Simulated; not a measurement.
Theory: DFT PBE, scalar-relativistic, plane waves, PAW. All cells share a 420 eV cutoff and Γ-centred k meshes spaced at most about 0.3 Å⁻¹ (about 0.25 or finer for metals, 2π included). No spin polarisation.

Each guess is relaxed in cell and atoms at zero pressure, on a coarse mesh first where it starts far from rest and then on a converged one. The steps can't lower the symmetry of the start, but it can rise. Energies are static (0 K, no zero-point motion).

Two unrelaxed guesses for Si₄Ru:

A.

```xyz
5
Lattice="3.3606 -3.5750 0.0000 3.3606 3.5750 0.0000 0.0000 0.0000 2.9901" Properties=species:S:1:pos:R:3 pbc="T T T"
Si    1.8797    0.0000    0.0000
Si    3.3606    2.2769    1.4951
Si    3.3606   -2.2769    1.4951
Si    4.8415    0.0000    0.0000
Ru    0.0000    0.0000    0.0000
```

B.

```xyz
5
Lattice="-2.8787 2.8787 2.8787 2.8787 -2.8787 2.8787 2.8787 2.8787 -2.8787" Properties=species:S:1:pos:R:3 pbc="T T T"
Si    0.9903    0.9903    0.9903
Si   -1.8884    1.8884    1.8884
Si    1.8884    1.8884   -1.8884
Si    1.8884   -1.8884    1.8884
Ru    0.0000    0.0000    0.0000
```

**Question.** Do they relax into the same structure? If not, which is lower?

**Answer.** No. A ends lower, by 154 meV/atom. A: Cmmm at 14.4 Å³/atom → Cmmm at 15.6 Å³/atom; B: I-43m at 19.1 Å³/atom → Im-3m at 16.7 Å³/atom. Counting Si atoms around Ru (those within 1.25 times the shortest such distance or 1.15 times the sum of covalent radii), the end of A has Ru 6 and the end of B has Ru 8. End of A. Conventional cell: a = 7.474 Å, b = 7.549 Å, c = 2.771 Å. Around Si on a site of symmetry m2m lie 1 Ru at 2.40 Å and 7 Si at 2.63–2.77 Å; Si on a site of symmetry 2mm is surrounded by 2 Ru at 2.42 Å and 6 Si at 2.63–2.77 Å; around Ru lie 6 Si at 2.40–2.42 Å and 2 Ru at 2.77 Å. End of B. Conventional cell: a = 5.508 Å. Around Si lie 2 Ru at 2.39 Å and 6 Si at 2.75 Å; Ru is surrounded by 8 Si at 2.39 Å.

Cells without such a test can be saddle points. Shaken at random and relaxed again, the end of A falls into a cell with space group P4/mmm (No. 123), 0.32 eV/atom lower and the lowest form computed, so it is a saddle point or a shallow minimum. Even the lowest of the cells shown lies +0.12 eV/atom against the elements. Some types were kept out of the candidates beforehand, so the set may lack a known form.
